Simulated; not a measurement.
A relaxed cell of AlIn₃N₄ is given with its symmetry left out. The cell was found from a structure generator's guess, not taken from experiment.

Theory: DFT PBE, scalar-relativistic, plane waves, PAW. Cutoff 420 eV, Γ-centred mesh, Gaussian smearing, no spin polarisation.

```xyz
8
Lattice="-2.2916 2.2916 4.5745 2.2916 -2.2916 4.5745 2.2916 2.2916 -4.5745" Properties=species:S:1:pos:R:3 pbc="T T T"
Al    0.0000    0.0000    4.5745
In    0.0000    2.2916    2.2872
In    2.2916    0.0000    2.2872
In    0.0000    0.0000    0.0000
N     0.0000    2.2916    0.0000
N     2.2916    0.0000    0.0000
N     0.0000    0.0000    2.5297
N     0.0000    0.0000    6.6192
```

The zero of energy is the elements' standard structures at the same level (N₂ as a molecule); no fitted shifts are applied.

Task: What space group does it have?

Result: I4/mmm (No. 139), with Al and In ordered on rock salt sites. Conventional cell: a = 4.583 Å, c = 9.149 Å. Al is surrounded by 2 N at 2.04 Å and 4 N at 2.29 Å; In on a site of symmetry -4m2 has 6 N at 2.29–2.30 Å; around In on a site of symmetry 4/mmm lie 4 N at 2.29 Å and 2 N at 2.53 Å; N on a site of symmetry mmm is surrounded by 4 In at 2.29 Å and 2 Al at 2.29 Å; 1 more site not described.

Task: How far does it lie from the elements in energy?

Result: +0.092 eV/atom. The separate elements lie lower, so it is unstable against them.

Task: Is it a metal?

Result: No, the gap on the 12×12×12 mesh is 0.18 eV.

The last run used a 12×12×12 mesh for its 8-atom cell and Gaussian smearing of 0.01 eV. Kohn–Sham gaps at this level usually fall short of measured ones. Small gaps are read on the mesh alone, and bands can cross between its points. A structure relaxed within its symmetry needn't be a true minimum.

Wall times with 8 atoms in the input, where recorded: PBE single point (2 runs), 6.3 to 29 s each; PBE cell relaxation (2 runs), 63 to 72 s each. They ran on one thread of Arm Neoverse V2. Launch command: `dft run input.yaml --threads 1 --pin off --max-ram 2560MiB --backend cpu --events-out ev --progress --plain --runs-dir out`. The times give a sense of scale, and aren't a controlled comparison. The hosts were shared with other jobs. The program was a development build.
